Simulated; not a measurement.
# Pressure against volume in ZrMo2C3

The cell was found from a proposed guess, not taken from experiment.

Method: DFT PBE, scalar-relativistic, plane waves, PAW. The final run on the 6-atom cell used 420 eV, a Γ-centred 12×12×12 mesh, 0.10 eV smearing and no spin polarisation.

```
CELL_PARAMETERS angstrom
1.54492 0.89196 8.11553
-1.54492 0.89196 8.11553
0.00000 -1.78392 8.11553
ATOMIC_POSITIONS crystal
Zr 0.00063 0.00063 0.00063
Mo 0.55661 0.55661 0.55661
Mo 0.44200 0.44200 0.44200
C 0.27442 0.27442 0.27442
C 0.72557 0.72557 0.72557
C 0.16744 0.16744 0.16744
```

The cell was set to several volumes, with shape and atoms relaxed at each where symmetry leaves them free. Pressure is positive in compression, and energies count from the lowest row. No row has a gap on its mesh.

```csv
row,V (Å³/atom),P (GPa),ΔE (meV/atom)
1,9.841,49.21,184.3
2,10.177,?,?
3,10.512,20.74,41.0
4,10.848,9.56,9.7
5,11.183,0.00,0.0
6,11.519,-8.16,8.8
7,11.854,-15.12,33.4
8,12.302,-22.81,86.8
```

Question: Find B = −V·ΔP/ΔV from rows 4 and 6 and from rows 1 and 3, and from the two its slope B′ and its value B0 at zero pressure.

Answer: Rows 4 and 6 give −(10.848 + 11.519)/2 × (-8.16 − (9.56))/(11.519 − 10.848) = 295.3 GPa at a mean pressure of 0.70 GPa. Rows 1 and 3 give −(9.841 + 10.512)/2 × (20.74 − (49.21))/(10.512 − 9.841) = 431.8 GPa at a mean pressure of 34.98 GPa. So B′ = (431.8 − 295.3)/(34.98 − (0.70)) = 3.98 and B0 = 295.3 − 3.98 × (0.70) = 292.5 GPa. A third-order Birch–Murnaghan fit to all the energies gives B0 = 293.7 GPa and B′ = 4.2.

Question: Estimate the pressure and energy of row 2.

Answer: From row 5, V0 = 11.183 × (1 + (0.00)/292.5) = 11.183 Å³/atom. Murnaghan's form P = (B0/B′)·[(V0/V)^B′ − 1] gives (292.5/3.98) × [(11.183/10.177)^3.98 − 1] = 33.46 GPa; the computed pressure is 33.85 GPa, so the estimate is off by -0.39 GPa. The work of compression from row 3, with the mean of the two pressures, gives ΔE = 41.0 + (33.46 + 20.74)/2 × (10.512 − 10.177)/160.2 × 1000 = 97.7 meV/atom (1 eV/Å³ = 160.2 GPa); the computed value is 97.8 meV/atom.

All volumes keep the k mesh of the relaxed cell. A later test with randomly moved atoms came back to the same energy, though modes that don't fit the test's cell weren't probed.

Wall time of the runs with 6 atoms in the input, where recorded: PBE cell relaxation (2 runs), 22 s to 2.1 min each; PBE fixed-volume relaxation (7 runs), 78 s to 1.9 min each. They ran on one thread of Intel Xeon Gold 6455B (Sapphire Rapids). Launch command: `dft run input.yaml --threads 1 --pin off --max-ram 2560MiB --backend cpu --events-out ev --progress --plain --runs-dir out`. Each time covers all that its run computed. The hosts were shared with other jobs. The program was a development build.
